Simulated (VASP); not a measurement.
Wanted: the native input for a VASP 6.6.1 run.

| Property | Result |
| --- | --- |
| Task | work function |
| Functional | PBE |
| Potentials or basis | VASP PAW PBE potentials, release 64 (Na_pv, F) |
| Cutoff | 520 eV |
| k mesh | 3 × 3 × 1 |
| Occupations | gaussian, width 0.03 eV |
| Spin | no spin polarisation |
| Dipole correction | yes |
| Further INCAR settings | ALGO = Normal; EDIFF = 1e-06 |

The structure of NaF lies in POSCAR:

```
NaF                                     
1.0
    3.3190602400      0.0000000000      0.0000000000
    0.0000000000      3.3190602400      0.0000000000
    0.0000000000      0.0000000000     25.7346500000
  Na              F             
     6     6
Direct
     0.0000000000000000    0.0000000000000000    0.2724512925130756
     0.5000000000000000    0.5000000000000000    0.3630496917382812
     0.0000000000000000    0.0000000000000000    0.4543919067132710
     0.5000000000000000    0.5000000000000000    0.5456080932867291
     0.0000000000000000    0.0000000000000000    0.6369503082617187
     0.5000000000000000    0.5000000000000000    0.7275487074869245
     0.5000000000000000    0.5000000000000000    0.2714830209545543
     0.0000000000000000    0.0000000000000000    0.3632055289252945
     0.5000000000000000    0.5000000000000000    0.4544023327492872
     0.0000000000000000    0.0000000000000000    0.5455976672507128
     0.5000000000000000    0.5000000000000000    0.6367944710747055
     0.0000000000000000    0.0000000000000000    0.7285169790454457
```

The cell was built by a generator and needn't be a form met in nature.

These files were run (other wordings do the same):

INCAR

```
SYSTEM = NaF
PREC = Accurate ; ENCUT = 520
EDIFF = 1E-6 ; ISMEAR = 0
SIGMA = 0.03 ; LREAL = .False.
LASPH = .True. ; NELM = 100
ALGO = Normal ; ISIF = 2
LWAVE = .False. ; LCHARG = .True.
LDIPOL = .True. ; IDIPOL = 3
DIPOL = 0.5 0.5 0.500 ; GGA = PE
LVHAR = .True. ; LVACPOTAV = .True.
KPAR = 2
```

KPOINTS

```
Automatic mesh
0
Gamma
  3 3 1
  0 0 0
```

Potentials or basis: VASP PAW PBE potentials, release 64 (Na_pv, F).

Command:

```console
$ cat potpaw_PBE.64/Na_pv/POTCAR potpaw_PBE.64/F/POTCAR > POTCAR
$ mpirun -np 8 vasp_std > vasp.out
```

It gave:

| Property | Result |
| --- | --- |
| Largest force | 0.006 eV/Å |
| Band gap on the k mesh | 5.66 eV, direct |
| Ionisation potential of the upper face | 6.79 eV |

Caveat: the k mesh is coarse (spacing up to 0.63 Å⁻¹), so the values aren't converged.

Wall time 18 s on 8 MPI ranks on Intel(R) Xeon(R) 6975P-C (Granite Rapids), on a shared host, peak memory 0.23 GiB a rank.
